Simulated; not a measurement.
Two states of Cs2MnCl6

```
Cs Cl Mn
1.0
     6.99922    0.00000    0.00000
     3.44570   -6.09017    0.00000
     0.00000    0.00000   13.53296
Cs Cl Mn
2 6 1
Direct
  0.29275 0.30173 0.05544
  0.96565 0.96076 0.26530
  0.80631 0.28121 0.04297
  0.44546 0.46768 0.27088
  0.43780 0.97696 0.27657
  0.80428 0.84046 0.05163
  0.27471 0.80994 0.05479
  0.99635 0.43999 0.28320
  0.28823 0.28501 0.37389
```

The numbers come from plane-wave PAW DFT: r2SCAN, 500 eV, 3×3×1 (shifted by 0.5, 0.5, 0 steps) k points, fermi-dirac occupations (width 0.1 eV). Nothing was relaxed.

State A: Cl3 down, Cl6 down, Cl7 down, Mn9 down (collinear spin). State B: Cl3 down, Cl6 down, Cl7 down, Mn9 up (collinear spin).

Problem. Compare the two self-consistent states.

Solution. State B is lower by 1.6 meV an atom at zero smearing. So small a gap isn't resolved on this mesh where a state is a metal.

```json
{"state": "A", "free energy (meV/atom)": "1.3", "largest moment in a small sphere (μB)": "3.95", "net moment (μB/cell)": "6.52", "gap on mesh (eV)": "0.04 (under the smearing)", "pressure (GPa)": "0.2", "largest force (eV/Å)": "2.32"}
{"state": "B", "free energy (meV/atom)": "0.0", "largest moment in a small sphere (μB)": "3.95", "net moment (μB/cell)": "3.00", "gap on mesh (eV)": "0.06 (under the smearing)", "pressure (GPa)": "0.2", "largest force (eV/Å)": "2.32"}
```

Origin: a slab in vacuum, so it need not be a known compound. Caveats: the exchange-correlation potential is rough where the density is thin; semilocal functionals often miss the gap of such magnets; the k mesh is coarse if the cell is a metal; atoms or cell far from equilibrium; stress is the mean over slab and vacuum.

Of two timed runs behind this (inputs of 9 atoms), the shorter took 64 s of wall time and the longer 65 s, on 4 threads (processor not recorded). The program was a development build.
